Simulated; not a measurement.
An input:

```yaml
crystal:
  lattice:
    - [2.5985481066, 0.0, 0.0]
    - [-1.2992740533, 2.2504086733, 0.0]
    - [0.0, 0.0, 8.4840668103]
  atoms:
    - { symbol: Cu, position: [1.0, 1.0, 0.0] }
    - { symbol: Cu, position: [1.0, 0.0, 0.5] }
    - { symbol: Cu, position: [0.3333333333, 0.6666666667, 0.25] }
    - { symbol: Cu, position: [0.6666666667, 0.3333333333, 0.75] }
hamiltonian:
  xc: rpbe
  pseudopotentials:
    kind: paw
    paw:
      Cu: "pseudopotentials/Cu.paw"
basis:
  ecutwfc: 420
  fft_grid_basis: typed
kpoints:
  mp_grid: { grid: [16, 16, 5], shift: [0, 0, 0] }
magnetization:
  spin_polarized: false
scf:
  occupations: { method: fermi_dirac, width: 0.1 }
  lower_state_search: "off"
output:
  stress: true
```

Terminal output

```
Engine: dft, aarch64-unknown-linux-gnu
Pseudopotentials: kind: paw
Pseudopotential: Cu, paw, valence charge 19, recommended cutoff 420 eV (normal) 
Functional definition: RPBE
  parameter kappa = 0.804
  parameter beta = 0.06672455060314922
  exchange = rpbe_x(kappa = kappa, mu = beta*pi^2/3)
  correlation = pbe_c(beta = beta)
Crystal: 4 atoms, lattice volume = 49.613 Å³
Basis set: ecut = 420 eV, 1019 PW (Γ)
Bands: 43, of which v1, the nominal top of the filled ones, is band 38 counted from 1 (37 counted from 0)
Symmetry: 24 space group operations
Space group: P63/mmc (ITA 194), of the structure as read, at distance tolerance 3.7e-5 Å
k-points: 90 of 1280
Non-local potential: Cu, projectors of the file, l = 0: 3, l = 1: 2, l = 2: 3, l = 3: 1
PAW form: soft (Blöchl's): semilocal exchange-correlation on the pseudo side does not see the compensation charge
PAW frozen core: Cu, regenerated for the run's functional, and the local potential with it (the file was generated under x = pbe(κ = 0.804, μ = 0.2195149727645171), c = pbe(β = 0.06672455060314922))
PAW one-centre angular grid: Cu, 590 points (default); XC on 64 Gauss nodes
Initial density: superposition of atomic densities (neutral atoms: chi_scale 0, normalization atom), corrected by the library's trained network
Initial wavefunctions: pseudopotential atomic-orbital guess
Functional: x = rpbe, c = pbe(β = 0.06672455060314922)
SCF iter   1: F=—  HF=-26521.475100 eV  |F-HF|=—  |Δ(HF+E_count)|=         —  Δρ=9.19e-3  dr2=2.10e-2  ethr=1.77e-3  ⟨swp⟩=4.6  Hψ=11437  notcnv=0
SCF iter   2: F=—  HF=-26521.471282 eV  |F-HF|=—  |Δ(HF+E_count)|=   3.82e-3  Δρ=1.04e-3  dr2=2.76e-4  ethr=2.76e-5  ⟨swp⟩=2.0  Hψ=6564  notcnv=0
SCF iter   3: F=—  HF=-26521.471219 eV  |F-HF|=—  |Δ(HF+E_count)|=   6.31e-5  Δρ=1.08e-3  dr2=3.30e-4  ethr=3.63e-7  ⟨swp⟩=2.0  Hψ=6208  notcnv=0
SCF iter   4: F=—  HF=-26521.471178 eV  |F-HF|=—  |Δ(HF+E_count)|=   4.06e-5  Δρ=1.18e-4  dr2=6.63e-6  ethr=3.63e-7  ⟨swp⟩=2.0  Hψ=5161  notcnv=0
SCF iter   5: F=—  HF=-26521.471189 eV  |F-HF|=—  |Δ(HF+E_count)|=   1.06e-5  Δρ=6.30e-5  dr2=2.64e-6  ethr=8.73e-9  ⟨swp⟩=2.0  Hψ=5942  notcnv=0
SCF iter   6: F=—  HF=-26521.471189 eV  |F-HF|=—  |Δ(HF+E_count)|=   1.42e-8  Δρ=5.29e-5  dr2=7.49e-7  ethr=3.47e-9  ⟨swp⟩=2.0  Hψ=5596  notcnv=0
SCF iter   7: F=-26521.471189 eV  HF=-26521.471189 eV  |F-HF|=5.32e-8  |Δ(HF+E_count)|=   2.08e-7  Δρ=9.38e-6  dr2=6.25e-8  ethr=1.32e-10  ⟨swp⟩=3.4  Hψ=16770  notcnv=0
SCF 1 converged in 7 iterations: F = -26521.471189 eV  dr2 = 6.25e-8
SCF converged after 7 iterations
Free energy (F): -26521.471189 eV
Harris-Foulkes:  -26521.471189 eV  (|F-HF|=5.32e-8)
Internal energy: -26521.425598 eV  (E = F + TS)
E sigma→0 (E₀):  -26521.448393 eV
Entropy (-TS):   -0.045590 eV (-11.398 meV/atom)
Fermi energy:    15.857257 eV
--- Per-component energies (eV) ---
  E_band       = -1496.754686
  E_kinetic    = 1196.567937
  E_local      = -16564.462866  (includes V_loc(G=0)·N_el)
  E_nonlocal   = 1560.679816
  E_hartree    = 7290.506455
  E_xc         = -356.786363
  E_vxc        = -459.610043  (∫ρ·V_xc dr)
  E_paw        = -6675.733781  (= ΣΔE_a)
  E_vpaw       = -1810.947002  (= ΣTr[D̂ρ^β])
  E_aug_tail   = 0.001197  (compensation charges beyond the density's cutoff)
  E_ewald      = -12972.028949
  E_core_change = -0.169045  (= ΣΔE_core)
  E_smearing   = -0.045590  (= −TS)
  E_closure    = 0.000000  (closes the sum)
  Σ components = -26521.471189   (vs F -26521.471189, Δ=0.00e0)
--- Stress (GPa, compression-positive) ---
       -0.031971       0.000000       0.000000
        0.000000      -0.031971       0.000000
        0.000000       0.000000       0.057587
  P = ⅓ Tr σ = -0.0021 GPa (-0.021 kbar)
```

Time and hardware: the RPBE equation of state behind this (4 atoms in its input) needed 4.4 s (wall time) on 2 threads of Arm Neoverse V1. The host was shared, and the program was a development build.
